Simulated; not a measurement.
# Two runs on CsH

The structure comes from a relaxation in the same program, started in the zincblende type, and has space group F-43m. Whether it is a known phase or the ground state wasn't checked.

First run: DFT, PBE, PAW with the program's default frozen-core files, scalar-relativistic.

Command: `dft run input.yaml --threads 1 --pin off --max-ram 2048MiB --backend cpu --events-out ev --progress --plain --runs-dir out` The run took 3.5 s on 1 thread of Intel(R) Xeon(R) 6975P-C (Granite Rapids) (shared host).

```yaml
crystal:
  lattice:
    - [0.0, 3.49978077, 3.49978077]
    - [3.49978077, 0.0, 3.49978077]
    - [3.49978077, 3.49978077, 0.0]
  atoms:
    - { symbol: Cs, position: [0.0, 0.0, 0.0] }
    - { symbol: H, position: [0.25, 0.25, 0.25] }
kpoints:
  mp_grid: { grid: [11, 11, 11] }
scf:
  occupations: { method: fermi_dirac, width: 0.05 }
hamiltonian:
  xc: pbe
  pseudopotentials: { kind: paw }
output:
  forces: true
  stress: true
  eigenvalues: true
  efg: { contact_densities: true }
basis:
  ecutwfc: 500
```

Result: converged; pressure 0.00 GPa; gap on the k mesh 2.89 eV (the mesh can miss the band edges); 6 SCF iterations.

Spin–orbit coupling is left out, though it moves levels of the heavy atoms by tenths of an eV or more.

The input is then changed:

```diff
@@ -8,7 +8,8 @@
     - { symbol: H, position: [0.25, 0.25, 0.25] }
 kpoints:
-  mp_grid: { grid: [11, 11, 11] }
+  mp_grid: { grid: [11, 11, 11], shift: [0.5, 0.5, 0.5] }
 scf:
   occupations: { method: fermi_dirac, width: 0.05 }
+  eigensolver: { kind: davidson }
 hamiltonian:
   xc: pbe
@@ -21,3 +22,4 @@
 basis:
   ecutwfc: 500
+  precision: f64
```

Task: What does the second run give?

Result: It converged; energy at zero smearing 0.0 meV/atom from the first run; pressure 0.00 GPa; gap on the k mesh 2.90 eV (the mesh can miss the band edges); 6 SCF iterations.
